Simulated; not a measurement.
# TiHSe2: the cost of one run

Computed with an electronic-structure code (DFT PBE+D3(BJ), scalar-relativistic, plane waves, PAW, unless a step's input says otherwise).

28 further runs of the same task are left out: 28 set aside as unsound or not needed.

**1. The system as given**

The structure is monoclinic, space group Cm (No. 8). Conventional cell: a = 6.035 Å, b = 3.484 Å, c = 20.128 Å, α = 90.00°, β = 90.00°, γ = 90.00°. Ti (site symmetry m) has 2 H at 2.49 Å and 6 Se at 2.55 Å as nearest neighbours. Around Se (site symmetry m) lie 1 H at 1.35 Å. Around Se (site symmetry m) lie 3 Ti at 2.55 Å. H (site symmetry m) has 1 Se at 1.35 Å as nearest neighbours.

Coordinates:

```cif
data_structure
_symmetry_space_group_name_H-M 'P 1'
_symmetry_Int_Tables_number 1
_cell_length_a 3.4841
_cell_length_b 3.4841
_cell_length_c 20.1285
_cell_angle_alpha 90.000
_cell_angle_beta 90.000
_cell_angle_gamma 120.000
_cell_volume 211.60
loop_
_atom_site_label
_atom_site_type_symbol
_atom_site_fract_x
_atom_site_fract_y
_atom_site_fract_z
_atom_site_occupancy
Ti1 Ti 0.00000 0.00000 0.27644 1
Se1 Se 0.33333 0.66667 0.35415 1
Se2 Se 0.66667 0.33333 0.19872 1
H1 H 0.55556 0.44444 0.36359 1
```

This is the geometry of the first run shown, built on a cell relaxed beforehand with the same method.

**2. The scan**

Atoms count from 1 in the order of the input.

H is moved along a line over the surface and along the normal, above a rigid substrate.

- position of H4 along the long diagonal of the hexagonal surface cell, from above Se2: 9 values from 0.00 to 5.36 Å, periodic
- height of H4 above the plane of Se2: 8 values from −0.30 to 3.27 Å

Nothing else is relaxed. Points are written as (first, second).

**3. Grid point (1.34 Å, 0.19 Å)**

The cell repeats along c, and a dipole correction in the vacuum removes the field between the copies.

File input.yaml:

```yaml
crystal:
  lattice:
    - [3.4841060086, 0.0, 0.0]
    - [-1.7420530043, 3.0173243129, 0.0]
    - [0.0, 0.0, 20.1284963018]
  atoms:
    - { symbol: Ti, position: [0.0, 0.0, 0.2764363551] }
    - { symbol: Se, position: [0.3333333333, 0.6666666667, 0.3541494702] }
    - { symbol: Se, position: [0.6666666667, 0.3333333333, 0.1987232399] }
    - { symbol: H, position: [0.5555555556, 0.4444444444, 0.3635888241], spin: 1.0 }
basis:
  ecutwfc: 420
kpoints:
  mp_grid: { grid: [9, 9, 1] }
hamiltonian:
  xc: pbe
  dispersion: d3bj
scf:
  occupations: { method: gaussian, width: 0.1 }
output:
  forces: true
  eigenvalues: true
  populations: true
magnetization:
  spin_polarized: true
efield:
  axis: 3
  dipole_correction: true
  ramp_width: 0.04
```

Run with:

```sh
$ dft run input.yaml --threads 1 --pin off --max-ram 3072MiB --backend cpu --events-out ev --progress --plain --runs-dir out
```

What time and memory should one allow on 1 thread of Arm Neoverse V2, shared host?

About 53 s, with a peak of 0.54 GiB.
